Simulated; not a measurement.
Molecular dynamics on a 1×1×1 supercell (4 atoms) of NaSbTe2 (ordering on rocksalt), relaxed with r2SCAN. Forces come from PBEsol: a Nosé-Hoover thermostat at fixed volume, 100 K, steps of 3 fs. Spin polarisation is off, nuclei are classical, and the run is far too short for thermal averages. The structure comes from a prototype and may be hypothetical.

```yaml
crystal:
  lattice:
    - [2.2030253729, 1.2719172921, 7.5650008476]
    - [-2.2030253729, 1.2719172921, 7.5650008476]
    - [0.0, -2.5438345841, 7.5650008476]
  atoms:
    - { symbol: Na, position: [1.0, 0.0, 0.0] }
    - { symbol: Sb, position: [0.5, 0.5, 0.5] }
    - { symbol: Te, position: [0.2440719836, 0.2440719836, 0.2440719836] }
    - { symbol: Te, position: [0.7559280164, 0.7559280164, 0.7559280164] }
kpoints:
  mp_grid: { grid: [4, 4, 4] }
hamiltonian:
  xc: pbesol
scf:
  occupations: { method: fermi_dirac, width: 0.02 }
md:
  ensemble: nvt_nose_hoover
  temperature: 100
  timestep: 3.0
  n_steps: 30
  initial_velocities: maxwell_boltzmann
  seed: 3225
```

Command: `dft run input.yaml --threads 4 --pin off --max-ram 3686MiB --backend cpu --events-out ev --progress --plain --runs-dir out`.

```csv
step,t (fs),T (K),free energy F from step 0 (meV/atom),kinetic energy (meV/atom),largest force (eV/Å)
0,0,100,0.0,9.7,0.08
1,3,100,0.0,9.7,0.08
2,6,100,0.0,9.7,0.08
3,9,99,0.1,9.6,0.08
4,12,97,0.3,9.4,0.09
5,15,95,0.5,9.2,0.11
6,18,92,0.8,8.9,0.12
7,21,89,1.1,8.6,0.13
8,24,85,1.4,8.3,0.15
9,27,81,1.8,7.9,0.16
10,30,77,2.3,7.4,0.18
11,33,72,2.7,7.0,0.19
12,36,67,3.2,6.5,0.20
13,39,62,3.7,6.0,0.22
14,42,57,4.3,5.5,0.23
15,45,52,4.8,5.0,0.25
16,48,47,5.3,4.5,0.26
17,51,42,5.8,4.0,0.27
18,54,37,6.3,3.6,0.28
19,57,32,6.8,3.1,0.29
20,60,28,7.3,2.7,0.30
21,63,23,7.7,2.3,0.31
22,66,20,8.1,1.9,0.32
23,69,16,8.5,1.6,0.33
24,72,13,8.8,1.3,0.34
25,75,11,9.1,1.0,0.34
26,78,8,9.3,0.8,0.35
27,81,7,9.5,0.7,0.36
28,84,6,9.6,0.5,0.36
29,87,5,9.7,0.5,0.36
30,90,5,9.7,0.5,0.36
```

The temperature goes from 100 K to 5 K in 90 fs. The thermostat hasn't had time to restore it. The atoms start on their lattice sites with kinetic energy alone, so much of it first passes into potential energy. 

Positions (Å) and forces (eV/Å) at step 30:
```
Na   2.339   1.385   7.580    -0.102  -0.078  -0.003
Sb  -0.019   0.028  11.345     0.064  -0.029   0.045
Te  -0.070  -0.030   5.500     0.324   0.094   0.138
Te   0.064  -0.017  17.195    -0.287   0.013  -0.179
```

The PBEsol dynamics run behind this (4 atoms in its input) took 1.7 min on 4 threads (processor not recorded). The program was a development build.
